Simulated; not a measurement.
Molecular dynamics on a 2×2×2 supercell (16 atoms) of CsCl (rocksalt), relaxed with r2SCAN. Forces come from PBEsol in a PAW code: a Nosé-Hoover thermostat at fixed volume, 100 K, steps of 2 fs. Computed, non-magnetic; the trajectory is short and the cell small, so nothing here is a converged average. The structure comes from a prototype and may be hypothetical.

```yaml
crystal:
  lattice:
    - [0.0, 7.0045794335, 7.0045794335]
    - [7.0045794335, 0.0, 7.0045794335]
    - [7.0045794335, 7.0045794335, 0.0]
  atoms:
    - { symbol: Cs, position: [0.0, 0.0, 0.0] }
    - { symbol: Cl, position: [0.25, 0.25, 0.25] }
    - { symbol: Cs, position: [0.0, 0.0, 0.5] }
    - { symbol: Cl, position: [0.25, 0.25, 0.75] }
    - { symbol: Cs, position: [0.0, 0.5, 0.0] }
    - { symbol: Cl, position: [0.25, 0.75, 0.25] }
    - { symbol: Cs, position: [0.0, 0.5, 0.5] }
    - { symbol: Cl, position: [0.25, 0.75, 0.75] }
    - { symbol: Cs, position: [0.5, 0.0, 0.0] }
    - { symbol: Cl, position: [0.75, 0.25, 0.25] }
    - { symbol: Cs, position: [0.5, 0.0, 0.5] }
    - { symbol: Cl, position: [0.75, 0.25, 0.75] }
    - { symbol: Cs, position: [0.5, 0.5, 0.0] }
    - { symbol: Cl, position: [0.75, 0.75, 0.25] }
    - { symbol: Cs, position: [0.5, 0.5, 0.5] }
    - { symbol: Cl, position: [0.75, 0.75, 0.75] }
kpoints:
  mp_grid: { grid: [2, 2, 2] }
hamiltonian:
  xc: pbesol
scf:
  occupations: { method: fermi_dirac, width: 0.02 }
md:
  ensemble: nvt_nose_hoover
  temperature: 100
  timestep: 2.0
  n_steps: 30
  initial_velocities: maxwell_boltzmann
  seed: 9102
```

Run as `dft run input.yaml --threads 4 --pin off --max-ram 3686MiB --backend cpu --events-out ev --progress --plain --runs-dir out`. It took 99 s on 4 threads of Arm Neoverse V2, on a shared host, load about 0.4 per core; peak host memory 2 GiB.

| step | t (fs) | T (K) | free energy F from step 0 (meV/atom) | kinetic energy (meV/atom) | largest force (eV/Å) |
| --- | --- | --- | --- | --- | --- |
| 0 | 0 | 100 | 0.0 | 12.1 | 0.00 |
| 1 | 2 | 100 | 0.0 | 12.1 | 0.01 |
| 2 | 4 | 100 | 0.0 | 12.1 | 0.02 |
| 3 | 6 | 99 | 0.1 | 12.0 | 0.03 |
| 4 | 8 | 99 | 0.2 | 12.0 | 0.04 |
| 5 | 10 | 98 | 0.3 | 11.9 | 0.04 |
| 6 | 12 | 97 | 0.4 | 11.7 | 0.05 |
| 7 | 14 | 96 | 0.5 | 11.6 | 0.06 |
| 8 | 16 | 95 | 0.7 | 11.5 | 0.07 |
| 9 | 18 | 93 | 0.8 | 11.3 | 0.08 |
| 10 | 20 | 92 | 1.0 | 11.1 | 0.09 |
| 11 | 22 | 90 | 1.2 | 10.9 | 0.10 |
| 12 | 24 | 88 | 1.4 | 10.7 | 0.10 |
| 13 | 26 | 87 | 1.6 | 10.5 | 0.11 |
| 14 | 28 | 85 | 1.9 | 10.3 | 0.12 |
| 15 | 30 | 83 | 2.1 | 10.0 | 0.13 |
| 16 | 32 | 81 | 2.4 | 9.8 | 0.13 |
| 17 | 34 | 78 | 2.7 | 9.5 | 0.14 |
| 18 | 36 | 76 | 2.9 | 9.2 | 0.15 |
| 19 | 38 | 74 | 3.2 | 9.0 | 0.15 |
| 20 | 40 | 72 | 3.5 | 8.7 | 0.16 |
| 21 | 42 | 69 | 3.8 | 8.4 | 0.17 |
| 22 | 44 | 67 | 4.1 | 8.1 | 0.17 |
| 23 | 46 | 65 | 4.4 | 7.9 | 0.18 |
| 24 | 48 | 63 | 4.7 | 7.6 | 0.18 |
| 25 | 50 | 60 | 5.0 | 7.3 | 0.19 |
| 26 | 52 | 58 | 5.3 | 7.0 | 0.20 |
| 27 | 54 | 56 | 5.6 | 6.8 | 0.20 |
| 28 | 56 | 54 | 5.9 | 6.5 | 0.20 |
| 29 | 58 | 51 | 6.2 | 6.2 | 0.21 |
| 30 | 60 | 49 | 6.5 | 6.0 | 0.21 |

The temperature goes from 100 K to 49 K in 60 fs. The thermostat hasn't had time to restore it. The atoms start on their lattice sites with kinetic energy alone, so much of it first passes into potential energy. By the last step the atoms have moved 0.11 Å in the root mean square, the drift of the whole cell taken out, 0.19 Å at most.

Positions (Å) and forces (eV/Å) at step 30:
```
Cs   0.012  -0.018  -0.011    -0.001   0.064  -0.015
Cl   3.676   3.487   3.448    -0.167   0.065   0.044
Cs   3.503   3.439  -0.010    -0.018   0.077   0.056
Cl   7.057   7.099   3.629    -0.092  -0.068  -0.154
Cs   3.465   0.043   3.481     0.037  -0.027  -0.041
Cl   6.963   3.513   7.084     0.058  -0.034  -0.034
Cs   7.020   3.526   3.447     0.040  -0.033   0.120
Cl  10.609   7.025   6.834    -0.072  -0.037   0.196
Cs  -0.096   3.538   3.578     0.092  -0.014  -0.051
Cl   3.516   6.968   6.913    -0.032   0.023   0.039
Cs   3.565   6.984   3.500    -0.059  -0.011  -0.079
Cl   7.105  10.530   7.045    -0.093  -0.013  -0.030
Cs   3.506   3.512   7.033     0.062  -0.047  -0.037
Cl   6.897   6.941  10.436     0.137   0.080   0.077
Cs   6.976   6.989   7.005     0.079  -0.006   0.039
Cl  10.462  10.490  10.627     0.029  -0.021  -0.128
```
